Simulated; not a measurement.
A relaxation computed with an electronic-structure code, from input to last step.

```yaml
crystal:
  lattice:
    - [3.6677658996, 0.0, 0.0]
    - [-1.8338829498, 3.1763784442, 0.0]
    - [0.0, 0.0, 6.4076775915]
  atoms:
    - { symbol: B, position: [0.0, 0.0, 0.25] }
    - { symbol: B, position: [0.0, 0.0, 0.75] }
    - { symbol: B, position: [0.3333333333, 0.6666666667, 0.5833] }
    - { symbol: B, position: [0.6666666667, 0.3333333333, 0.0833] }
    - { symbol: B, position: [0.3333333333, 0.6666666667, 0.9167] }
    - { symbol: B, position: [0.6666666667, 0.3333333333, 0.4167] }
    - { symbol: Rh, position: [0.3333333333, 0.6666666667, 0.25] }
    - { symbol: Rh, position: [0.6666666667, 0.3333333333, 0.75] }
basis:
  ecutwfc: 420
kpoints:
  mp_grid: { grid: [6, 6, 4] }
hamiltonian:
  xc: pbe
scf:
  occupations: { method: gaussian, width: 0.1 }
  lower_state_search: "off"
output:
  forces: true
  stress: true
  eigenvalues: true
relax:
  adjacent_minimum: "off"
  f_tol: 0.04
  max_steps: 70
  cell: { stress_tol: 0.4 }
```

```bash
dft run input.yaml --threads 1 --pin off --max-ram 2560MiB --backend cpu --events-out ev --progress --plain --runs-dir out
```

All numbers below come from an electronic-structure code, DFT PBE, scalar-relativistic, plane waves, PAW.

Of 8 frames 8 are shown, positions in Å and forces in eV/Å; the SCF threshold varies from step to step. Steps run on the plane waves of an earlier cell, with a Pulay correction in the pressure. The basis is chosen afresh for the last frame, the zero of the energies, and at times for earlier ones too; energy and pressure step there, also at an unchanged geometry.

```xyz
8
Lattice="3.6678 0.0000 0.0000 -1.8339 3.1764 0.0000 0.0000 0.0000 6.4077" Properties=species:S:1:pos:R:3:forces:R:3 pbc="T T T" step=1 free_energy_over_end_meV_per_atom=57.16 pressure_GPa=-8.48
B     0.0000    0.0000    1.6019    0.0000    0.0000    0.0000
B     0.0000    0.0000    4.8058    0.0000    0.0000    0.0000
B     0.0000    2.1176    3.7376    0.0000    0.0000    1.3648
B     1.8339    1.0588    0.5338    0.0000    0.0000    1.3648
B     0.0000    2.1176    5.8739    0.0000    0.0000   -1.3648
B     1.8339    1.0588    2.6701    0.0000    0.0000   -1.3648
Rh    0.0000    2.1176    1.6019    0.0000    0.0000    0.0000
Rh    1.8339    1.0588    4.8058    0.0000    0.0000    0.0000
8
Lattice="3.5957 0.0000 0.0000 -1.7979 3.1140 0.0000 0.0000 0.0000 6.4406" Properties=species:S:1:pos:R:3:forces:R:3 pbc="T T T" step=2 free_energy_over_end_meV_per_atom=15.06 pressure_GPa=-0.98
B     0.0000    0.0000    1.6101    0.0000    0.0000    0.0000
B     0.0000    0.0000    4.8304    0.0000    0.0000    0.0000
B     0.0000    2.0760    3.7965    0.0000    0.0000    0.6990
B     1.7979    1.0380    0.5762    0.0000    0.0000    0.6990
B     0.0000    2.0760    5.8644    0.0000    0.0000   -0.6990
B     1.7979    1.0380    2.6441    0.0000    0.0000   -0.6990
Rh    0.0000    2.0760    1.6101    0.0000    0.0000    0.0000
Rh    1.7979    1.0380    4.8304    0.0000    0.0000    0.0000
8
Lattice="3.5888 0.0000 0.0000 -1.7944 3.1080 0.0000 0.0000 0.0000 6.4197" Properties=species:S:1:pos:R:3:forces:R:3 pbc="T T T" step=3 free_energy_over_end_meV_per_atom=3.50 pressure_GPa=1.16
B     0.0000    0.0000    1.6049    0.0000    0.0000    0.0000
B     0.0000    0.0000    4.8148    0.0000    0.0000    0.0000
B     0.0000    2.0720    3.8358    0.0000    0.0000    0.1527
B     1.7944    1.0360    0.6260    0.0000    0.0000    0.1527
B     0.0000    2.0720    5.7937    0.0000    0.0000   -0.1527
B     1.7944    1.0360    2.5839    0.0000    0.0000   -0.1527
Rh    0.0000    2.0720    1.6049    0.0000    0.0000    0.0000
Rh    1.7944    1.0360    4.8148    0.0000    0.0000    0.0000
8
Lattice="3.6118 0.0000 0.0000 -1.8059 3.1279 0.0000 0.0000 0.0000 6.3525" Properties=species:S:1:pos:R:3:forces:R:3 pbc="T T T" step=4 free_energy_over_end_meV_per_atom=0.64 pressure_GPa=1.32
B     0.0000    0.0000    1.5881    0.0000    0.0000    0.0000
B     0.0000    0.0000    4.7644    0.0000    0.0000    0.0000
B     0.0000    2.0853    3.8269    0.0000    0.0000   -0.0504
B     1.8059    1.0426    0.6507    0.0000    0.0000   -0.0504
B     0.0000    2.0853    5.7018    0.0000    0.0000    0.0504
B     1.8059    1.0426    2.5256    0.0000    0.0000    0.0504
Rh    0.0000    2.0853    1.5881    0.0000    0.0000    0.0000
Rh    1.8059    1.0426    4.7644    0.0000    0.0000    0.0000
8
Lattice="3.6343 0.0000 0.0000 -1.8172 3.1474 0.0000 0.0000 0.0000 6.3207" Properties=species:S:1:pos:R:3:forces:R:3 pbc="T T T" step=5 free_energy_over_end_meV_per_atom=-0.27 pressure_GPa=0.02
B     0.0000    0.0000    1.5802    0.0000    0.0000    0.0000
B     0.0000    0.0000    4.7405    0.0000    0.0000    0.0000
B     0.0000    2.0983    3.8171    0.0000    0.0000   -0.0187
B     1.8172    1.0491    0.6568    0.0000    0.0000   -0.0187
B     0.0000    2.0983    5.6639    0.0000    0.0000    0.0187
B     1.8172    1.0491    2.5036    0.0000    0.0000    0.0187
Rh    0.0000    2.0983    1.5802    0.0000    0.0000    0.0000
Rh    1.8172    1.0491    4.7405    0.0000    0.0000    0.0000
8
Lattice="3.6448 0.0000 0.0000 -1.8224 3.1565 0.0000 0.0000 0.0000 6.2824" Properties=species:S:1:pos:R:3:forces:R:3 pbc="T T T" step=6 free_energy_over_end_meV_per_atom=-0.33 pressure_GPa=0.47
B     0.0000    0.0000    1.5706    0.0000    0.0000    0.0000
B     0.0000    0.0000    4.7118    0.0000    0.0000    0.0000
B     0.0000    2.1043    3.7998    0.0000    0.0000   -0.0265
B     1.8224    1.0522    0.6586    0.0000    0.0000   -0.0265
B     0.0000    2.1043    5.6237    0.0000    0.0000    0.0265
B     1.8224    1.0522    2.4826    0.0000    0.0000    0.0265
Rh    0.0000    2.1043    1.5706    0.0000    0.0000    0.0000
Rh    1.8224    1.0522    4.7118    0.0000    0.0000    0.0000
8
Lattice="3.6423 0.0000 0.0000 -1.8212 3.1543 0.0000 0.0000 0.0000 6.3028" Properties=species:S:1:pos:R:3:forces:R:3 pbc="T T T" step=7 free_energy_over_end_meV_per_atom=-0.36 pressure_GPa=-0.22
B     0.0000    0.0000    1.5757    0.0000    0.0000    0.0000
B     0.0000    0.0000    4.7271    0.0000    0.0000    0.0000
B     0.0000    2.1029    3.8080    0.0000    0.0000    0.0138
B     1.8212    1.0514    0.6565    0.0000    0.0000    0.0138
B     0.0000    2.1029    5.6463    0.0000    0.0000   -0.0138
B     1.8212    1.0514    2.4949    0.0000    0.0000   -0.0138
Rh    0.0000    2.1029    1.5757    0.0000    0.0000    0.0000
Rh    1.8212    1.0514    4.7271    0.0000    0.0000    0.0000
8
Lattice="3.6423 0.0000 0.0000 -1.8212 3.1543 0.0000 0.0000 0.0000 6.3028" Properties=species:S:1:pos:R:3:forces:R:3 pbc="T T T" step=8 free_energy_over_end_meV_per_atom=0.00 pressure_GPa=-0.26
B     0.0000    0.0000    1.5757    0.0000    0.0000    0.0000
B     0.0000    0.0000    4.7271    0.0000    0.0000    0.0000
B     0.0000    2.1029    3.8080    0.0000    0.0000    0.0138
B     1.8212    1.0514    0.6565    0.0000    0.0000    0.0138
B     0.0000    2.1029    5.6463    0.0000    0.0000   -0.0138
B     1.8212    1.0514    2.4949    0.0000    0.0000   -0.0138
Rh    0.0000    2.1029    1.5757    0.0000    0.0000    0.0000
Rh    1.8212    1.0514    4.7271    0.0000    0.0000    0.0000
```

The start puts this composition into another compound's structure type, which needn't suit it. At the end the space group is P6_3/mmc (tolerance 0.05 Å).

It took 20 s on 1 thread of Arm Neoverse V2, on a shared host, peak memory 0.35 GiB.

The k mesh is coarse.